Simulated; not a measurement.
The calculation used DFT PBE, scalar-relativistic, plane waves, PAW, and for the lanthanide a 4f-in-core norm-conserving potential. The screen uses 660 eV, coarse Γ-centred meshes (up to 0.6 Å⁻¹ on the start cell), Gaussian smearing of 0.2 eV, tolerances of 0.08 eV/Å and 0.8 GPa and 16 steps at most, with the symmetry of each start kept. No spin polarisation. Energies are free energies per atom, good to about 0.1 eV/atom between metallic cells, end volumes are rough, and groups of ends are read at 0.1 Å.

Two trial cells of NdBi2S3, not yet relaxed:

A.

```
CELL_PARAMETERS angstrom
-3.03241 3.03241 4.64482
3.03241 -3.03241 4.64482
3.03241 3.03241 -4.64482
ATOMIC_POSITIONS crystal
Nd 0.08864 0.08864 0.00000
Bi 0.92812 0.42812 0.50000
Bi 0.42812 0.92812 0.50000
S 0.61629 0.11629 0.50000
S 0.11629 0.61629 0.50000
S 0.83380 0.83380 0.00000
```

B.

```
CELL_PARAMETERS angstrom
4.63925 0.00000 0.00000
-2.31962 4.01771 0.00000
0.00000 0.00000 10.33806
ATOMIC_POSITIONS crystal
Nd 0.00000 0.00000 0.50000
Bi 0.66667 0.33333 0.75227
Bi 0.66667 0.33333 0.24773
S 0.00000 0.00000 0.00000
S 0.33333 0.66667 0.50000
S 0.33333 0.66667 0.00000
```

Task: Does the order of the two change on relaxation?

Result: As given, B is lower by 2.76 eV/atom. Relaxed, A is lower by 0.64 eV/atom, so the order turns round. A goes from I4mm at 28.5 Å³/atom to I4mm at 30.4 Å³/atom and gains 3.72 eV/atom. B goes from P-6m2 at 32.1 Å³/atom to P-6m2 at 25.6 Å³/atom and gains 0.33 eV/atom. The closest pair in A goes from Bi–S at 1.75 Å to Bi–S at 2.58 Å. The closest pair in B goes from Nd–S and S–S at 2.68 Å to Nd–S and S–S at 2.80 Å. At the end: counting S atoms around Bi and Nd (those within 1.25 times the shortest such distance or 1.15 times the sum of covalent radii, 1.27 where that leaves under three; a plus sign parts nearer from farther groups; the shortest distance is added where it exceeds 1.18 times the sum of covalent radii), A has Nd 5, Bi 1+2+1 and B has Nd 3, Bi 6+3 from 3.1 Å.

These runs have no spin–orbit coupling, which can matter for Bi.

The lanthanide is trivalent by construction, without f bands, f moments or other valences.

Run times: of two of the runs behind this (PBE cell relaxation; inputs of 6 atoms), the shorter took 24 s of wall time and the longer 49 s, on one thread of AMD EPYC 9R45 (Zen 5). Launch command: `dft run input.yaml --threads 1 --pin off --max-ram 2816MiB --backend cpu --events-out ev --progress --plain --runs-dir out`. The hosts were shared with other jobs. The program was a development build.
